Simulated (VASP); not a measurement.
# C: surface energy

C, slab, 22 atoms in the cell. RPBE; PAW potentials C (PBE set).

Crystal: C, Fd-3m; Vacuum (Å): 20; k-point spacing in the plane (1/Å): 0.2; Face: (1 1 0); Atomic planes: 11; Starting cell: bulk cell relaxed first with the same functional.

## Input

INCAR.step1:
```
ALGO = Normal
EDIFF = 1E-7
ENCUT = 725
GGA = RP
ISMEAR = 0
KPAR = 4
LASPH = True
LCHARG = False
LREAL = False
LWAVE = False
NELM = 120
PREC = Accurate
SIGMA = 0.02
```

INCAR.step2, as INCAR.step1 but for:
```
+ DIPOL = 0.5 0.5 0.5
+ IDIPOL = 3
+ LDIPOL = True
+ LVACPOTAV = True
+ LVHAR = True
```

KPOINTS.step1:
```
Automatic mesh
0
Gamma
  13 9 42
  0 0 0
```

KPOINTS.step2:
```
Automatic mesh
0
Gamma
  13 9 1
  0 0 0
```

POSCAR.step1:
```
C
1.0
    2.5372131590      0.0000000000      0.0000000000
    0.0000000000      3.5881612601      0.0000000000
    1.2686065795      1.7940806301      1.2686065795
C
2
Direct
    0.5000000000      0.7500000000      0.0000000000
    0.0000000000      0.0000000000      0.0000000000
```

POSCAR.step2:
```
C
1.0
    2.5372131590      0.0000000000      0.0000000000
    0.0000000000      3.5881612601      0.0000000000
    0.0000000000      0.0000000000     32.6860657953
C
22
Direct
    0.7500000000      0.0000000000      0.3059407658
    0.2500000000      0.2500000000      0.3059407658
    0.2500000000      0.5000000000      0.3447526126
    0.7500000000      0.7500000000      0.3447526126
    0.7500000000      0.0000000000      0.3835644595
    0.2500000000      0.2500000000      0.3835644595
    0.2500000001      0.5000000000      0.4223763063
    0.7500000001      0.7500000000      0.4223763063
    0.7500000001      0.0000000000      0.4611881532
    0.2500000001      0.2500000000      0.4611881532
    0.2500000001      0.5000000000      0.5000000000
    0.7500000001      0.7500000000      0.5000000000
    0.7500000001      0.0000000000      0.5388118468
    0.2500000001      0.2500000000      0.5388118468
    0.2500000001      0.5000000000      0.5776236937
    0.7500000001      0.7500000000      0.5776236937
    0.7500000002      0.0000000000      0.6164355405
    0.2500000002      0.2500000000      0.6164355405
    0.2500000002      0.5000000000      0.6552473874
    0.7500000002      0.7500000000      0.6552473874
    0.7500000002      0.0000000000      0.6940592342
    0.2500000002      0.2500000000      0.6940592342
```

Commands (each step's output is kept before the next begins):
```
cat potpaw_PBE.64/C/POTCAR > POTCAR
cp INCAR.step1 INCAR
cp KPOINTS.step1 KPOINTS
cp POSCAR.step1 POSCAR
mpirun -np 4 vasp_std > vasp.out
rm WAVECAR CHG
cp INCAR.step2 INCAR
cp KPOINTS.step2 KPOINTS
cp POSCAR.step2 POSCAR
mpirun -np 4 vasp_std > vasp.out
```

## Result

- Surface energy, atoms not relaxed (J/m²): 6.44
- Work function, upper and lower face (eV): 5.90, 5.90

Work function: 5.90 eV on both faces.

Limits: The face is cut as in the bulk; no reconstruction is tried; the atoms keep their starting positions, so the number serves for convergence, not as the relaxed result; band edges are those on the mesh, and even and odd meshes hold different points.

VASP 6.6.1 took 389 s on 4 cores (AMD EPYC 9R45 (Zen 5)), a shared host.
